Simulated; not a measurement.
# MnPd: properties at the relaxed cell

One table from this session's results is given with a row withheld; the runs are named, their logs left out.

Computed with an electronic-structure code (DFT PBE, scalar-relativistic, plane waves, PAW, unless a step's input says otherwise).

1 further run of the same task is left out (set aside as unsound or not needed).

## The system as given

The structure is tetragonal, space group P4/mmm (No. 123). The conventional cell has a = 3.011 Å, b = 3.011 Å, c = 3.349 Å, α = 90.00°, β = 90.00°, γ = 90.00°. Mn (site symmetry 4/mmm) is surrounded by 8 Pd at 2.71 Å and 4 Mn at 3.01 Å. Pd (site symmetry 4/mmm) is surrounded by 8 Mn at 2.71 Å and 4 Pd at 3.01 Å.

Coordinates:

```xyz
2
Lattice="3.0106 0.0000 0.0000 0.0000 3.0106 0.0000 0.0000 0.0000 3.3488" Properties=species:S:1:pos:R:3 pbc="T T T"
Mn    0.0000    0.0000    0.0000
Pd    1.5053    1.5053    1.6744
```

It is the result of an earlier relaxation at this level (volume 15.18 Å³/atom; gap on the mesh: none (metal), site moments up to 3.9 μB).

The first run:

The input, input.yaml:

```yaml
crystal:
  lattice:
    - [2.9801731766, 0.0, 0.0]
    - [0.0, 2.9801731766, 0.0]
    - [0.0, 0.0, 3.314968015]
  atoms:
    - { symbol: Mn, position: [0.0, 0.0, 0.0], spin: 4.34 }
    - { symbol: Pd, position: [0.5, 0.5, 0.5], spin: 0.4 }
basis:
  ecutwfc: 420
kpoints:
  mp_grid: { grid: [14, 14, 12] }
hamiltonian:
  xc: pbe
scf:
  occupations: { method: gaussian, width: 0.1 }
output:
  forces: true
  stress: true
  eigenvalues: true
  populations: true
magnetization:
  spin_polarized: true
relax:
  adjacent_minimum: "off"
  f_tol: 0.01
  max_steps: 30
  cell: { stress_tol: 0.1, fix: [volume] }
```

Command:

```bash
dft run input.yaml --threads 1 --pin off --max-ram 2560MiB --backend cpu --events-out ev --progress --plain --runs-dir out
```

Steps of the session up to this table: The cell scaled to 0.97 of its volume; Point at V/V0 = 1.03; The cell scaled to 0.94 of its volume; Point at V/V0 = 1.06; Volume × 0.91; Point at V/V0 = 1.10; Point at V/V0 = 0.88.

One of the session's tables, all rows but one given; the rest of the session is left out.

```
volume (Å³/atom)  energy above the lowest point (meV/atom)  pressure (GPa)  largest moment (μB)
          13.355                                     118.1           23.03                 3.72
          13.810                                      62.8           16.02                 3.81
          14.266                                      26.2            9.78                 3.86
          14.721                                       6.1            4.47                 3.90
          15.176                                       0.0            0.01                 3.95
          15.631                                       5.5           -3.68                 3.99
          16.087                                         ?               ?                    ?
          16.694                                      52.4           -9.82                 4.09
```

**Question.** Estimate the row for volume (Å³/atom) = 16.087.

Worked estimate for «energy above the lowest point (meV/atom)». A straight line through the neighbours (15.631, 5.5) and (16.694, 52.4) gives 5.5 + (52.4 − 5.5) × (16.087 − 15.631) / (16.694 − 15.631) = 25.6; a parabola fitted to 3 rows on both sides gives 19.8.

**Answer.** energy above the lowest point (meV/atom): 20.6; pressure (GPa): -6.70; largest moment (μB): 4.03. In «energy above the lowest point (meV/atom)» the line misses by +5.0 and the parabola by -0.8.

Wall time of the runs with 2 atoms in the input, where recorded: PBE fixed-volume relaxation (7 runs), 46 s to 2.7 min each; PBE cell relaxation, 2.6 min. They ran on one thread of Intel Xeon Platinum 8375C (Ice Lake). The times give a sense of scale, and aren't a controlled comparison. The hosts were shared with other jobs. The program was a development build.
